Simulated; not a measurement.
## Structure search for Yb₃LuTi

Method: DFT PBE, scalar-relativistic, plane waves, PAW. Settings: cutoff 420 eV, Γ-centred meshes spaced at most about 0.3 Å⁻¹, and about 0.25 Å⁻¹ or finer for metals (2π included), Gaussian smearing. Spin is collinear in cells that carry moments; the others ran without spin or lost their moments.

Energies over the elements count from the elements' standard structures at the same level, with no fitted energy shifts.

All energies are static (0 K, no zero-point motion). Only the structures computed here compete, so a lower one can exist. The 4f shell of Yb is treated without a Hubbard U. Another magnetic order may lie lower.

Invented guesses were relaxed alike, and ends that match in structure, energy and magnetic state were merged. ΔE counts from the first row. Coordination counts all near atoms (those within 1.25 times the shortest distance at each site; a plus sign parts nearer from farther groups; a slash parts the counts of unlike sites). The ends were matched against large subsets of the Crystallography Open Database and the Materials Project, so a missing match doesn't prove that a structure is unreported.

```csv
#,reached from,type and space group,atoms,Å³/atom,coordination,ΔE (meV/atom),gap on mesh (eV),moments,in databases
1,LaMoN3 type (P4mm),P4mm (No. 99),5,30.6,"Yb 1+1/2, Lu 16, Ti 6",0,0.00,none,no match
2,Lu3InN type (Pm-3m),"antiperovskite, Pm-3m (No. 221)",5,31.2,"Yb 2, Lu 12+8, Ti 6",24,0.00,none,no match
3,Sm3InN type (Pm-3m),"antiperovskite, Pm-3m (No. 221)",5,35.8,"Yb 2, Lu 6, Ti 12+8",670,0.00,"parallel, 2.0 μB, with smaller opposite ones on Lu and Yb",no match
```

The lowest: Space group P4mm (No. 99), tetragonal, a = 5.291 Å, c = 5.474 Å. Yb on a site of symmetry 2mm has 2 Ti at 2.72 Å, 2 Yb at 3.51 Å, 2 Lu at 3.63 Å, 4 Yb at 3.74 Å and 2 Lu at 3.99 Å; Yb on a site of symmetry 4mm is surrounded by 1 Ti at 2.54 Å, 1 Ti at 2.93 Å, 4 Yb at 3.51 Å and 4 Lu at 3.80 Å; Lu has 12 Yb at 3.63–3.99 Å and 4 Ti at 4.18 Å; Ti is surrounded by 1 Yb at 2.54 Å, 4 Yb at 2.72 Å, 1 Yb at 2.93 Å and 4 Lu at 4.18 Å. Its energy over the elements is +0.56 eV/atom. A positive value: parting into the elements would lower its energy. An observed structure of this formula, if there is one, may be missing.

```
Yb Lu Ti
1.0
     5.29082    0.00000    0.00000
     0.00000    5.29082    0.00000
     0.00000    0.00000    5.47357
Yb Lu Ti
3 1 1
Direct
  0.00000 0.50000 0.71794
  0.00000 0.00000 0.29581
  0.50000 0.00000 0.71794
  0.50000 0.50000 0.17309
  0.00000 0.00000 0.83150
```

The second: Space group Pm-3m (No. 221), cubic, a = 5.380 Å. Yb is surrounded by 2 Ti at 2.69 Å, 4 Lu at 3.80 Å and 8 Yb at 3.80 Å; Lu is surrounded by 12 Yb at 3.80 Å; Ti has 6 Yb at 2.69 Å. Counting all near atoms, the first has Yb 1+1/2, Lu 16, Ti 6 and the second has Yb 2, Lu 12+8, Ti 6. Cells relaxed within their symmetry can be saddle points. Some types were kept out of the candidates beforehand, so the set may lack a known form.
